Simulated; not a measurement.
**YbSb (rocksalt type): a single-point run**

Aim: a sound single-point run of YbSb (rocksalt type). The structure is shown as the input types it.

Computed with an electronic-structure code (DFT, r2SCAN, all-electron LAPW, scalar-relativistic, unless a step's input says otherwise).

2 further runs of the same task are left out: 1 that didn't finish, 1 set aside as unsound or not needed.

### 1 The structure to begin with

The structure is cubic, space group Fm-3m (No. 225). Conventional cell: a = 4.991 Å, b = 4.991 Å, c = 4.991 Å, α = 90.00°, β = 90.00°, γ = 90.00°. Around Yb (site symmetry m-3m) lie 6 Sb at 2.50 Å. Around Sb (site symmetry m-3m) lie 6 Yb at 2.50 Å.

Coordinates:

```
Yb Sb
1.0
     0.00000    2.49548    2.49548
     2.49548    0.00000    2.49548
     2.49548    2.49548    0.00000
Yb Sb
1 1
Direct
  0.00000 0.00000 0.00000
  0.50000 0.50000 0.50000
```

### 2 The run

File input.yaml:

```yaml
crystal:
  lattice:
    - [0.0, 2.49547955, 2.49547955]
    - [2.49547955, 0.0, 2.49547955]
    - [2.49547955, 2.49547955, 0.0]
  atoms:
    - { symbol: Yb, position: [0.0, 0.0, 0.0] }
    - { symbol: Sb, position: [0.5, 0.5, 0.5] }
kpoints:
  mp_grid: { grid: [9, 9, 9] }
  band_path:
    path:
      - [0.0, 0.0, 0.0]
      - [0.5, 0.0, 0.5]
      - [0.625, 0.25, 0.625]
      - [0.375, 0.375, 0.75]
      - [0.0, 0.0, 0.0]
      - [0.5, 0.5, 0.5]
      - [0.5, 0.25, 0.75]
      - [0.5, 0.0, 0.5]
    npoints: 5
scf:
  occupations: { method: fermi_dirac, width: 0.05 }
  max_iter: 100
hamiltonian:
  xc: r2scan
  pseudopotentials: { kind: all_electron, lapw: { basis_error: 0.001 } }
output:
  forces: true
  stress: true
  eigenvalues: true
```

Command:

```console
$ dft run input.yaml --threads 1 --pin off --max-ram 2048MiB --backend cpu --events-out ev --progress --plain --runs-dir out
```

Q: Will this input give a usable result? If not, why, and what should change?

The program finished normally. It gives a pressure of 117 GPa, which is large; a structure far from rest gives such values too, whatever the setting.

The structure was scaled down until the atoms press into each other. The shortest distance in the input is 2.50 Å, between atoms 1 (Yb) and 2 (Sb).

Remedy: restore the intended size.

Timing: of two timed runs behind this (inputs of 2 atoms), the shorter took 29 s of wall time and the longer 42 s, on one thread of Arm Neoverse V1. The hosts were shared, so the times are rough. The program was a development build.
